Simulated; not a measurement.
**Understanding KAcTe₂ (NaFeO2-type structure) from first principles**

Level of theory: DFT, r²SCAN, scalar-relativistic, no spin polarisation; plane waves to 600 eV with PAW datasets, Γ-centred 6×6×6 mesh, 0.05 eV Gaussian smearing; PAW files: the program's generated set soft_2.

The structure was built from a prototype; whether the compound forms in it isn't claimed.

The relaxed structure (symmetry read at 0.01 Å). The structure is trigonal, space group R-3m (No. 166). Conventional cell: a = 4.847 Å, b = 4.847 Å, c = 24.597 Å, α = 90.00°, β = 90.00°, γ = 120.00°. K (site symmetry -3m) has 6 Te at 3.59 Å as nearest neighbours. Ac (site symmetry -3m) is surrounded by 6 Te at 3.35 Å. Around Te (site symmetry 3m) lie 3 Ac at 3.35 Å and 3 K at 3.59 Å. (Shells end 15 % past the nearest neighbour.)

Problem. Should it be a metal or an insulator?

Solution. Formal charges K⁺, Ac³⁺, Te²⁻ balance and leave closed shells on every ion, so a band insulator is expected, and the gap is 2.25 eV.

Problem. What kind of gap is it?

Solution. It is indirect: 2.25 eV, against 2.65 eV for the smallest direct gap. Within 0.6 eV of the edges the projected states are 89 % Te 5p at the top of the valence band and 81 % Ac 6d at the bottom of the conduction band. The lowest excitation takes an electron from Te back to Ac, as in polar semiconductors.

Problem. What fixes the bond lengths?

Solution. Shannon's ionic radii give a check on the bond lengths: K⁺ with 6 neighbours 1.38 Å + Te²⁻ 2.21 Å = 3.59 Å against a computed mean of 3.59 Å; Ac³⁺ with 6 neighbours 1.12 Å + Te²⁻ 2.21 Å = 3.33 Å against a computed mean of 3.35 Å. Sums and bonds agree within 3 %, so ion sizes set the bond lengths.

Problem. How ionic is it?

Solution. Bader charges against formal ones: K +0.81 (+1), Ac +1.94 (+3), Te −1.37 (−2). The cations give up 69 % of the formal charge; Bader charges stay under formal ones because the anions' density reaches into the cations' basins.

Problem. How stiff is it, in energy terms?

Solution. B0·V0 = 24.2 GPa × 41.75 Å³ = 6.30 eV/atom sets the scale: near the minimum ΔE ≈ ½ B0 V0 x², with x = V/V0 − 1, and a pressure of 0.24 GPa squeezes the volume by about 1 %. At the ends of the curve: x = −4.1 % predicts 5.3 meV/atom and the run gives 5.8; x = +6.9 % predicts 14.9 meV/atom and the run gives 13.1. The lopsidedness is anharmonic: atoms resist being pushed together more than being pulled apart.

Problem. Which Debye temperature follows from the elastic moduli?

Solution. K = 25 GPa and G = 15.2 GPa (Hill). With a density of 5.189 g/cm³ (mean mass 130.3 u, 41.70 Å³/atom), K = 24.80 and G = 15.25 GPa from the unrounded constants, v_l = √((K + 4G/3)/ρ) = 2950 m/s and v_t = √(G/ρ) = 1710 m/s. The mean [(1/v_l³ + 2/v_t³)/3]^(−1/3) is 1900 m/s, and θ_D = (ħ/k_B)(6π²/V)^(1/3) v_m ≈ 160 K, with V the volume an atom.

All results together:

* Volume: 41.70 Å³/atom
* Band gap: 2.25 eV
* Smallest direct gap: 2.65 eV
* Bader charges: K 0.81; Ac 1.94; Te -1.37 e
* f electrons (orthogonalised atomic orbitals): Ac 0.44
* Formation energy from the elements (0 K, uncorrected): -1.78 eV/atom
* Bulk modulus (Birch–Murnaghan): 24 GPa
* Pressure derivative B0′: 4.8
* Shear modulus (Hill): 15.2 GPa
* Young's modulus: 38 GPa
* Poisson's ratio: 0.24
* Elastically stable: yes

Kohn–Sham gaps of semilocal functionals lie under measured ones, often by a third or more. Scalar-relativistic only: spin–orbit splittings of the heavy atoms' levels are missing.

Wall time of the runs with 4 atoms in the input, where recorded: r2SCAN fixed-volume relaxation (5 runs), 60 to 74 s each; r2SCAN single point, 66 s; r2SCAN elastic-constant run, 12 min. They ran on 4 threads (processor not recorded). The times give a sense of scale, and aren't a controlled comparison. The program was a development build.
